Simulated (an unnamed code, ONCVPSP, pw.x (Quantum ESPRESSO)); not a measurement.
## pw.x on bcc Ra: one setting changed

Potential: optimised norm-conserving Vanderbilt (ONCV), ONCVPSP 4.0.1.1 (patched build), PBE; core [Xe] 4f14 5d10, reference 6s2 6p6 7s2; waves: 6s+7s: rc 3.10 bohr, ncon 3, nbas 7, qcut 3.1 1/bohr, 2 projectors; 6p: rc 3.30 bohr, ncon 5, nbas 8, qcut 5 1/bohr, 1 projector; d scattering state at 0.33 Ha: rc 2.70 bohr, ncon 4, nbas 7, qcut 3.8 1/bohr, 2 projectors, debl 1.7 Ha; f scattering state at 0.28 Ha: rc 2.85 bohr, ncon 4, nbas 8, qcut 4 1/bohr, 1 projector; local part: polynomial inside 1.95 bohr (lpopt 4, dvloc0 6 Ha); core correction: Teter function, fcfact 5.5, rcfact 1.4. In the d channel the program set the typed energies aside and used 0.050, 1.750 Ha.

The reference run (k-mesh 9³, cutoffs 50/200 Ry, Fermi–Dirac 0.01 Ry, mixing_beta 0.4, conv_thr 1e-9, no spin) gives 0.34 GPa at 68.232 Å³/atom, where all-electron LAPW gives 0.34 GPa. This run, with its own iteration cap, changes mixing_beta to 0.05.

```
&control
  calculation='scf', prefix='x', pseudo_dir='./', outdir='./tmp', tstress=.true., disk_io='none'
/
&system
  ibrav=0, nat=1, ntyp=1, ecutwfc=50, ecutrho=200, nbnd=12,
  occupations='smearing', smearing='fd', degauss=0.01
/
&electrons
  conv_thr=1e-09, mixing_beta=0.05, electron_maxstep=60
/
ATOMIC_SPECIES
Ra 1.0 Ra.UPF
CELL_PARAMETERS angstrom
  -2.57420247 2.57420247 2.57420247
  2.57420247 -2.57420247 2.57420247
  2.57420247 2.57420247 -2.57420247
ATOMIC_POSITIONS crystal
Ra 0.0000 0.0000 0.0000
K_POINTS automatic
9 9 9 0 0 0
```

```bash
pw.x < Ra.scf.in > Ra.scf.out
```

Task: How does the run end?

Result: It converges in 11 iterations; the free energy moves by +0.0 meV/atom and the pressure by +0.00 GPa. The result is that of the reference run.

```
Message from routine setup:
     using ibrav=0 with symmetry is DISCOURAGED, use correct ibrav instead
     lattice parameter (alat)  =       8.4256  a.u.
     unit-cell volume          =     460.4524 (a.u.)^3
     number of electrons       =        10.00
     number of Kohn-Sham states=           12
     kinetic-energy cutoff     =      50.0000  Ry
     charge density cutoff     =     200.0000  Ry
     scf convergence threshold =      1.0E-09
     Exchange-correlation= PBE
     number of k points=    35  Fermi-Dirac smearing, width (Ry)=  0.0100
     iteration #  1     ecut=    50.00 Ry     beta= 0.05
     c_bands:  1 eigenvalues not converged
     c_bands:  1 eigenvalues not converged
     c_bands:  1 eigenvalues not converged
     c_bands:  1 eigenvalues not converged
     c_bands:  1 eigenvalues not converged
     total energy              =     -56.96780785 Ry
     estimated scf accuracy    <       0.00167007 Ry
     iteration #  2     ecut=    50.00 Ry     beta= 0.05
     total energy              =     -56.96723791 Ry
     estimated scf accuracy    <       0.00145026 Ry
     iteration #  3     ecut=    50.00 Ry     beta= 0.05
     total energy              =     -56.96751720 Ry
     estimated scf accuracy    <       0.00008614 Ry
     iteration #  4     ecut=    50.00 Ry     beta= 0.05
     c_bands:  1 eigenvalues not converged
     total energy              =     -56.96757120 Ry
     estimated scf accuracy    <       0.00007449 Ry
     iteration #  5     ecut=    50.00 Ry     beta= 0.05
     [... 1 repeated lines left out ...]
     total energy              =     -56.96757546 Ry
     estimated scf accuracy    <       0.00000479 Ry
     iteration #  6     ecut=    50.00 Ry     beta= 0.05
     total energy              =     -56.96757619 Ry
     estimated scf accuracy    <       0.00000107 Ry
     iteration #  7     ecut=    50.00 Ry     beta= 0.05
     total energy              =     -56.96757551 Ry
     estimated scf accuracy    <       0.00000160 Ry
     iteration #  8     ecut=    50.00 Ry     beta= 0.05
     total energy              =     -56.96757576 Ry
     estimated scf accuracy    <       0.00000002 Ry
     iteration #  9     ecut=    50.00 Ry     beta= 0.05
     total energy              =     -56.96757579 Ry
     estimated scf accuracy    <          6.8E-09 Ry
     iteration # 10     ecut=    50.00 Ry     beta= 0.05
     total energy              =     -56.96757578 Ry
     estimated scf accuracy    <       0.00000001 Ry
     iteration # 11     ecut=    50.00 Ry     beta= 0.05
     the Fermi energy is     6.0634 ev
!    total energy              =     -56.96757579 Ry
     estimated scf accuracy    <          3.2E-10 Ry
     smearing contrib. (-TS)   =      -0.00521283 Ry
     The total energy is F=E-TS. E is the sum of the following terms:
     one-electron contribution =     -10.94690610 Ry
     hartree contribution      =       7.83546339 Ry
     xc contribution           =     -16.44517164 Ry
     ewald contribution        =     -37.40574861 Ry
     convergence has been achieved in  11 iterations
          total   stress  (Ry/bohr**3)                   (kbar)     P=        3.41
     Message from routine punch:
     Nothing written, as per user request (disk_io='none')
```

The run took about 42 s on one core of a shared host (Neoverse-N1, 64 threads, 124 GiB, load 55).

Quantum ESPRESSO was version 7.5.
